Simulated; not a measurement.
# Screening candidate structures of Mo3Os

Theory: DFT PBE, scalar-relativistic, plane waves, PAW. Each cell gets a short relaxation within its symmetry: 420 eV, a coarse mesh through Γ, smearing of 0.2 eV, at most 16 steps to 0.08 eV/Å and 0.8 GPa. No spin polarisation. Energies are free energies per atom, good to about 0.1 eV/atom between metallic cells, end volumes are rough, and groups of ends are read at 0.1 Å.

The candidates are structure types from databases with the species swapped and random cells on Wyckoff sites, with guessed sizes.

```
 #              made from                 sites  V start (Å³/atom)
 1  random sites (P6/mmm)      Mo 2c, 1a; Os 1b               17.2
 2     CeGd3 cell (Pm-3m)          Mo 3c; Os 1a               19.3
 3    random sites (R-3m)      Mo 3b, 6c; Os 3a               18.0
 4     Sb3Au cell (Im-3m)          Mo 6b; Os 2a               17.5
 5     CeMg3 cell (P-6m2)      Mo 1a, 2i; Os 1b               19.8
 6   random sites (Fm-3m)     Mo 24e; Os 4a, 4b               20.9
 7     Li3Zn cell (Fm-3m)      Mo 8c, 4b; Os 4a               22.7
 8    random sites (P4mm)      Mo 2c, 1b; Os 1b               18.8
 9    random sites (Cmmm)      Mo 4l, 2d; Os 2c               19.6
10  Be3Ru cell (P6_3/mmc)          Mo 6h; Os 2d               18.2
11    Al3Cu cell (P4/mmm)      Mo 1b, 2h; Os 1a               16.7
12  random sites (P6/mmm)      Mo 2d, 1b; Os 1a               19.5
13  random sites (I4/mmm)      Mo 4c, 2a; Os 2b               17.9
14    random sites (P4mm)      Mo 1a, 2c; Os 1b               18.4
15  random sites (P6/mmm)          Mo 3g; Os 1a               18.3
16   random sites (Fd-3m)     Mo 16c, 8a; Os 8b               19.0
17  random sites (P4/mmm)  Mo 4j, 2f; Os 1a, 1d               19.4
18   random sites (Fd-3m)     Mo 16c, 8b; Os 8a               21.2
19  random sites (P6/mmm)      Mo 2d, 1a; Os 1b               20.0
20     Cr3Ir cell (Pm-3n)          Mo 6c; Os 2a               17.8
21   random sites (Fd-3m)     Mo 16d, 8b; Os 8a               20.7
22   random sites (Pm-3m)      Mo 6e; Os 1b, 1a               17.8
23    random sites (P6mm)      Mo 2b, 1a; Os 1a               21.1
24  random sites (P4/mmm)      Mo 2g, 1a; Os 1d               19.4
25   random sites (P-3m1)      Mo 2d, 1a; Os 1b               18.4
26   random sites (Pm-3m)          Mo 3d; Os 1b               20.1
```

Q: What does the screen give?

A: The lowest end has space group Pm-3n (No. 223) and 15.4 Å³/atom; only candidate 20 reaches it. The lowest start before relaxing, candidate 20, is that one.

| # | E start (eV/atom) | E end (eV/atom) | end group | V end (Å³/atom) | finished | same end as |
| --- | --- | --- | --- | --- | --- | --- |
| 20 | 0.26 | 0.00 | Pm-3n | 15.4 | yes | - |
| 7 | 1.70 | 0.23 | Fm-3m | 15.5 | yes | - |
| 3 | 1.02 | 0.24 | Fm-3m | 15.5 | yes | 7 |
| 11 | 0.39 | 0.25 | P4/mmm | 15.6 | yes | - |
| 14 | 1.20 | 0.30 | P4/mmm | 15.5 | yes | - |
| 2 | 0.86 | 0.31 | Pm-3m | 15.5 | yes | 14 |
| 26 | 1.03 | 0.31 | Pm-3m | 15.5 | yes | 14 |
| 5 | 1.13 | 0.33 | P-6m2 | 15.5 | yes | - |
| 10 | 0.67 | 0.35 | P6_3/mmc | 15.5 | yes | - |
| 15 | 3.72 | 0.55 | P6/mmm | 15.9 | yes | - |
| 24 | 2.14 | 0.72 | P4/mmm | 16.7 | yes | - |
| 25 | 6.37 | 0.89 | P-3m1 | 17.9 | yes | - |
| 17 | 3.75 | 1.14 | P4/mmm | 17.1 | yes | - |
| 4 | 1.22 | 1.22 | Im-3m | 17.3 | yes | - |
| 13 | 1.23 | 1.22 | Im-3m | 17.3 | yes | 4 |
| 23 | 2.47 | 1.46 | P6mm | 20.3 | yes | - |
| 8 | 3.76 | 1.52 | P4mm | 21.9 | yes | - |
| 19 | 3.74 | 1.67 | P6/mmm | 21.2 | yes | - |
| 9 | 2.53 | 1.89 | P4/mmm | 21.2 | yes | - |
| 1 | 3.10 | 2.04 | P6/mmm | 21.0 | yes | - |
| 12 | 2.26 | 2.04 | P6/mmm | 21.0 | yes | 1 |
| 6 | 3.81 | 2.54 | Pm-3m | 26.9 | yes | - |
| 22 | 13.99 | 3.93 | Pm-3m | 41.8 | yes | - |
| 18 | 7.11 | 4.55 | Fd-3m | 34.7 | yes | - |
| 16 | 7.75 | 4.84 | Fd-3m | 33.1 | yes | - |
| 21 | 6.81 | 4.84 | Fd-3m | 32.9 | yes | 16 |

Energies count from the lowest end; groups are read at 0.1 Å. Ends are matched loosely, so a merged end can be a slightly distorted copy, and ends listed apart can be strained forms of one structure.

Spin–orbit coupling, which can matter for Os, is left out. The runs shown took about 13 CPU minutes on Intel(R) Xeon(R) Platinum 8259CL CPU @ 2.50GHz (Skylake/Cascade Lake), a shared host. Some types were kept out of the candidates beforehand, so the set may lack a known form.
